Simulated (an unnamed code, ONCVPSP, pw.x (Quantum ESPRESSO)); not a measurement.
# What a changed setting does to a pw.x run (bcc Ra)

Potential: optimised norm-conserving Vanderbilt (ONCV), ONCVPSP 4.0.1.1 (patched build), PBEsol; core [Xe] 4f14 5d10, reference 6s2 6p6 7s2; waves: 6s+7s: rc 2.85 bohr, ncon 4, nbas 9, qcut 5 1/bohr, 2 projectors; 6p: rc 3.05 bohr, ncon 4, nbas 9, qcut 5 1/bohr, 2 projectors, debl 1.2 Ha; d scattering state at 0.23 Ha: rc 2.85 bohr, ncon 3, nbas 7, qcut 3.1 1/bohr, 2 projectors, debl 2 Ha; local part: polynomial inside 2.65 bohr (lpopt 5, dvloc0 2 Ha); core correction: none. In the d channel the program set the typed energies aside and used 0.050, 2.050 Ha.

The reference run (k-mesh 9³, cutoffs 35/140 Ry, Fermi–Dirac 0.01 Ry, mixing_beta 0.4, conv_thr 1e-9, no spin) gives -0.29 GPa at 68.232 Å³/atom, where all-electron LAPW gives -0.37 GPa. This run, with its own iteration cap, changes degauss to 0.002.

```
&control
  calculation='scf', prefix='x', pseudo_dir='./', outdir='./tmp', tstress=.true., disk_io='none'
/
&system
  ibrav=0, nat=1, ntyp=1, ecutwfc=35, ecutrho=140, nbnd=12,
  occupations='smearing', smearing='fd', degauss=0.002
/
&electrons
  conv_thr=1e-09, mixing_beta=0.4, electron_maxstep=70
/
ATOMIC_SPECIES
Ra 1.0 Ra.UPF
CELL_PARAMETERS angstrom
  -2.57420247 2.57420247 2.57420247
  2.57420247 -2.57420247 2.57420247
  2.57420247 2.57420247 -2.57420247
ATOMIC_POSITIONS crystal
Ra 0.0000 0.0000 0.0000
K_POINTS automatic
9 9 9 0 0 0
```

```bash
pw.x < Ra.scf.in > Ra.scf.out
```

Question: How does the run end?

Answer: It converges in 7 iterations; the free energy moves by +33.0 meV/atom and the pressure by -0.02 GPa. In a metal, with Fermi–Dirac smearing, F lies below its zero-width value by a term in the square of the width.

```
Message from routine setup:
     using ibrav=0 with symmetry is DISCOURAGED, use correct ibrav instead
     lattice parameter (alat)  =       8.4256  a.u.
     unit-cell volume          =     460.4524 (a.u.)^3
     number of electrons       =        10.00
     number of Kohn-Sham states=           12
     kinetic-energy cutoff     =      35.0000  Ry
     charge density cutoff     =     140.0000  Ry
     scf convergence threshold =      1.0E-09
     Exchange-correlation= PBESOL
     number of k points=    35  Fermi-Dirac smearing, width (Ry)=  0.0020
     iteration #  1     ecut=    35.00 Ry     beta= 0.40
     total energy              =     -48.75341364 Ry
     estimated scf accuracy    <       0.00144336 Ry
     iteration #  2     ecut=    35.00 Ry     beta= 0.40
     total energy              =     -48.75344907 Ry
     estimated scf accuracy    <       0.00031318 Ry
     iteration #  3     ecut=    35.00 Ry     beta= 0.40
     total energy              =     -48.75349954 Ry
     estimated scf accuracy    <       0.00002196 Ry
     iteration #  4     ecut=    35.00 Ry     beta= 0.40
     total energy              =     -48.75350092 Ry
     estimated scf accuracy    <       0.00000011 Ry
     iteration #  5     ecut=    35.00 Ry     beta= 0.40
     total energy              =     -48.75350100 Ry
     estimated scf accuracy    <          8.9E-09 Ry
     iteration #  6     ecut=    35.00 Ry     beta= 0.40
     total energy              =     -48.75350099 Ry
     estimated scf accuracy    <       0.00000002 Ry
     iteration #  7     ecut=    35.00 Ry     beta= 0.40
     the Fermi energy is     5.9747 ev
!    total energy              =     -48.75350100 Ry
     estimated scf accuracy    <          1.8E-10 Ry
     smearing contrib. (-TS)   =      -0.00027877 Ry
     The total energy is F=E-TS. E is the sum of the following terms:
     one-electron contribution =     -12.13696298 Ry
     hartree contribution      =       7.57540226 Ry
     xc contribution           =      -6.78591288 Ry
     ewald contribution        =     -37.40574863 Ry
     convergence has been achieved in   7 iterations
          total   stress  (Ry/bohr**3)                   (kbar)     P=       -3.01
     Message from routine punch:
     Nothing written, as per user request (disk_io='none')
```

The run took about 10 s on one core of a shared host (Neoverse-N1, 64 threads, 124 GiB, load 55).

Quantum ESPRESSO was version 7.5.
